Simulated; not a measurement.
Method: DFT PBE, scalar-relativistic, plane waves, PAW. All cells share a 420 eV cutoff and Γ-centred k meshes spaced at most about 0.3 Å⁻¹ (about 0.25 or finer for metals, 2π included). No spin polarisation in the final relaxations.

All energies are static (0 K, no zero-point motion). All come from trial cells, and lower structures may exist.

Task: These unrelaxed guesses for Zn2SnN3 are each relaxed within their symmetry. Order them by the energy at which they end, lowest first.
A.

```cif
data_structure
_symmetry_space_group_name_H-M 'R-3m:H'
_symmetry_Int_Tables_number 166
_cell_length_a 4.8564
_cell_length_b 4.8564
_cell_length_c 12.8691
_cell_angle_alpha 90.000
_cell_angle_beta 90.000
_cell_angle_gamma 120.000
_cell_volume 262.85
loop_
_atom_site_label
_atom_site_type_symbol
_atom_site_symmetry_multiplicity
_atom_site_Wyckoff_symbol
_atom_site_fract_x
_atom_site_fract_y
_atom_site_fract_z
_atom_site_occupancy
Zn1 Zn 6 c 0.66667 0.33333 0.95074 1
Sn1 Sn 3 a 0.00000 0.00000 0.00000 1
N1 N 9 d 0.66667 0.83333 0.83333 1
```

B.

```cif
data_structure
_symmetry_space_group_name_H-M 'P6/mmm'
_symmetry_Int_Tables_number 191
_cell_length_a 4.9598
_cell_length_b 4.9598
_cell_length_c 4.0212
_cell_angle_alpha 90.000
_cell_angle_beta 90.000
_cell_angle_gamma 120.000
_cell_volume 85.67
loop_
_atom_site_label
_atom_site_type_symbol
_atom_site_symmetry_multiplicity
_atom_site_Wyckoff_symbol
_atom_site_fract_x
_atom_site_fract_y
_atom_site_fract_z
_atom_site_occupancy
Zn1 Zn 2 c 0.66667 0.33333 0.00000 1
Sn1 Sn 1 a 0.00000 0.00000 0.00000 1
N1 N 3 g 0.00000 0.50000 0.50000 1
```

C.

```cif
data_structure
_symmetry_space_group_name_H-M 'R-3m:H'
_symmetry_Int_Tables_number 166
_cell_length_a 5.1606
_cell_length_b 5.1606
_cell_length_c 12.2922
_cell_angle_alpha 90.000
_cell_angle_beta 90.000
_cell_angle_gamma 120.000
_cell_volume 283.51
loop_
_atom_site_label
_atom_site_type_symbol
_atom_site_symmetry_multiplicity
_atom_site_Wyckoff_symbol
_atom_site_fract_x
_atom_site_fract_y
_atom_site_fract_z
_atom_site_occupancy
Zn1 Zn 6 c 0.33333 0.66667 0.04324 1
Sn1 Sn 3 a 0.00000 0.00000 0.00000 1
N1 N 6 c 0.33333 0.66667 0.47370 1
N2 N 3 b 0.33333 0.66667 0.16667 1
```

D.

```cif
data_structure
_symmetry_space_group_name_H-M 'P-3m1'
_symmetry_Int_Tables_number 164
_cell_length_a 3.4401
_cell_length_b 3.4401
_cell_length_c 8.4292
_cell_angle_alpha 90.000
_cell_angle_beta 90.000
_cell_angle_gamma 120.000
_cell_volume 86.39
loop_
_atom_site_label
_atom_site_type_symbol
_atom_site_symmetry_multiplicity
_atom_site_Wyckoff_symbol
_atom_site_fract_x
_atom_site_fract_y
_atom_site_fract_z
_atom_site_occupancy
Zn1 Zn 2 d 0.33333 0.66667 0.66381 1
Sn1 Sn 1 a 0.00000 0.00000 0.00000 1
N1 N 2 d 0.33333 0.66667 0.17324 1
N2 N 1 b 0.00000 0.00000 0.50000 1
```

Result: D (ends in P-3m1, 0 meV/atom), A (ends in R-3m, 0.55 eV/atom), B (ends in P6/mmm, 0.73 eV/atom), C (ends in R-3m, 0.89 eV/atom). Even the lowest end lies +0.49 eV/atom against the elements.

Weakly bound directions are ill-defined at this level, which has no dispersion term (R-3m at 26.9 Å³/atom), and this can change margins and order among such cells. In P-3m1, R-3m at 13.2 Å³/atom, P6/mmm, R-3m at 26.9 Å³/atom an odd number of electrons in the primitive cell allows no gap without spin; a larger cell or a magnetic state could open one. A magnetic state wasn't ruled out in cells without spin, among them R-3m at 13.2 Å³/atom, R-3m at 26.9 Å³/atom. Cells relaxed within their symmetry can be saddle points. Some candidate types were left out of the draw beforehand, so a known form may be missing.

Timing: 4 of the runs behind this (PBE cell relaxation; inputs of 6 atoms) took 51 s to 5.9 min of wall time each, on one thread of Intel Xeon at 2.5 GHz (Skylake/Cascade Lake). Launch command: `dft run input.yaml --threads 1 --pin off --max-ram 2560MiB --backend cpu --events-out ev --progress --plain --runs-dir out`. The hosts were shared with other jobs. The program was a development build.
